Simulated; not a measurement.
**Band structure of WN₂**

```
CELL_PARAMETERS angstrom
0.00000 2.46476 2.46476
2.46476 0.00000 2.46476
2.46476 2.46476 0.00000
ATOMIC_POSITIONS crystal
W 0.00000 0.00000 0.00000
N 0.25000 0.25000 0.25000
N 0.75000 0.75000 0.75000
```

Atom numbers follow the list: W1, N2, N3.

The structure comes from a relaxation in the same program, started in the fluorite type, and has space group Fm-3m. Whether it is a known phase or the ground state wasn't checked.

No spin–orbit coupling, which matters for the heavy atoms here.

Computed with DFT, PBE, all-electron LAPW, scalar-relativistic.

The runs use a Γ-centred 12×12×12 k mesh, Fermi–Dirac smearing of 0.05 eV, basis error target 1 meV/atom, no spin polarisation.

Points in fractions of the reciprocal vectors of this cell: Γ (0, 0, 0), X (0.5, 0, 0.5), U (0.625, 0.25, 0.625), K (0.375, 0.375, 0.75), L (0.5, 0.5, 0.5), W (0.5, 0.25, 0.75). The path joins them by straight lines in the order Γ–X–U–K–Γ–L–W–X; legs that retrace an earlier one aren't tabulated. Energies are in eV from the Fermi level.

Question: Is there a gap?

Answer: none: bands cross the Fermi level, a metal.

Question: List the levels between -8 and 5 eV at the symmetry points.

Answer: 
Γ: -7.57 (×3), -0.76 (×2), -0.28 (×3)
X: -4.73 (×2), -2.99 (×2), 0.16, 0.57, 0.83, 4.08
U: -5.68, -4.77, -3.88, -2.39, 0.21, 0.83, 1.04, 4.25, 4.96
K: -5.68, -4.77, -3.88, -2.39, 0.21, 0.83, 1.04, 4.25, 4.96
L: -6.45 (×2), -3.85, -3.10, -2.32 (×2), -0.05 (×2), 3.78
W: -7.28, -7.27, -3.82 (×2), -2.90, 0.50, 0.51, 1.74, 4.36 (×2)

The run behind this (3 atoms in its input) took 33 s on one thread (processor not recorded). Command: `dft run input.yaml --threads 1 --pin off --max-ram 3072MiB --backend cpu --events-out ev --progress --plain --runs-dir out`. The program was a development build.
